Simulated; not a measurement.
Method: DFT PBE, scalar-relativistic, plane waves, PAW. All cells share a 420 eV cutoff and Γ-centred k meshes spaced about 0.3 Å⁻¹ or finer (0.25 for metals, 2π included). No spin polarisation in the final relaxations.

These are static total energies at zero pressure. All come from trial cells, and lower structures may exist.

Question: These unrelaxed guesses for Sn₃Se₂ are each relaxed within their symmetry. Order them by the energy at which they end, lowest first.
A.

```cif
data_structure
_symmetry_space_group_name_H-M 'P-3m1'
_symmetry_Int_Tables_number 164
_cell_length_a 4.1000
_cell_length_b 4.1000
_cell_length_c 9.2000
_cell_angle_alpha 90.000
_cell_angle_beta 90.000
_cell_angle_gamma 120.000
_cell_volume 133.93
loop_
_atom_site_label
_atom_site_type_symbol
_atom_site_symmetry_multiplicity
_atom_site_Wyckoff_symbol
_atom_site_fract_x
_atom_site_fract_y
_atom_site_fract_z
_atom_site_occupancy
Sn1 Sn 1 a 0.00000 0.00000 0.00000 1
Sn2 Sn 2 d 0.66667 0.33333 0.40000 1
Se1 Se 2 d 0.33333 0.66667 0.17000 1
```

B.

```cif
data_structure
_symmetry_space_group_name_H-M 'P4/mbm'
_symmetry_Int_Tables_number 127
_cell_length_a 8.0000
_cell_length_b 8.0000
_cell_length_c 4.1900
_cell_angle_alpha 90.000
_cell_angle_beta 90.000
_cell_angle_gamma 90.000
_cell_volume 268.16
loop_
_atom_site_label
_atom_site_type_symbol
_atom_site_symmetry_multiplicity
_atom_site_Wyckoff_symbol
_atom_site_fract_x
_atom_site_fract_y
_atom_site_fract_z
_atom_site_occupancy
Sn1 Sn 4 h 0.31900 0.18100 0.50000 1
Sn2 Sn 2 a 0.00000 0.00000 0.00000 1
Se1 Se 4 g 0.11100 0.38900 0.00000 1
```

C.

```cif
data_structure
_symmetry_space_group_name_H-M 'P4/nmm:1'
_symmetry_Int_Tables_number 129
_cell_length_a 4.2500
_cell_length_b 4.2500
_cell_length_c 14.8500
_cell_angle_alpha 90.000
_cell_angle_beta 90.000
_cell_angle_gamma 90.000
_cell_volume 268.23
loop_
_atom_site_label
_atom_site_type_symbol
_atom_site_symmetry_multiplicity
_atom_site_Wyckoff_symbol
_atom_site_fract_x
_atom_site_fract_y
_atom_site_fract_z
_atom_site_occupancy
Sn1 Sn 2 c 0.00000 0.50000 0.40000 1
Sn2 Sn 2 c 0.00000 0.50000 0.80000 1
Sn3 Sn 2 a 0.50000 0.50000 0.00000 1
Se1 Se 2 c 0.00000 0.50000 0.60000 1
Se2 Se 2 c 0.00000 0.50000 0.20000 1
```

D.

```cif
data_structure
_symmetry_space_group_name_H-M 'R-3c:H'
_symmetry_Int_Tables_number 167
_cell_length_a 6.6126
_cell_length_b 6.6126
_cell_length_c 18.0503
_cell_angle_alpha 90.000
_cell_angle_beta 90.000
_cell_angle_gamma 120.000
_cell_volume 683.53
loop_
_atom_site_label
_atom_site_type_symbol
_atom_site_symmetry_multiplicity
_atom_site_Wyckoff_symbol
_atom_site_fract_x
_atom_site_fract_y
_atom_site_fract_z
_atom_site_occupancy
Sn1 Sn 18 e 0.69385 0.00000 0.25000 1
Se1 Se 12 c 0.00000 0.00000 0.14790 1
```

Answer: C (ends in P4/nmm, 0 meV/atom), A (ends in P-3m1, 44 meV/atom), B (ends in P4/mbm, 107 meV/atom), D (ends in R-3c, 132 meV/atom).

Weakly bound directions are ill-defined at this level, which has no dispersion term (P4/nmm), and this can change margins and order among such cells. With atoms moved at random, P4/nmm (by 53 meV/atom) fell into a lower structure. Without a clear test, and held by symmetry: P-3m1, P4/mbm and R-3c. Some types were kept out of the candidates beforehand, so the set may lack a known form.

Timing: 8 of the runs behind this (inputs of 5 to 10 atoms; 1 unconverged or failed) lasted 28 s to 12 min of wall time each (median 2.5 min), on one thread of Arm Neoverse V1. Launch command: `dft run input.yaml --threads 1 --pin off --max-ram 2560MiB --backend cpu --events-out ev --progress --plain --runs-dir out`. The hosts were shared, and the program was a development build.
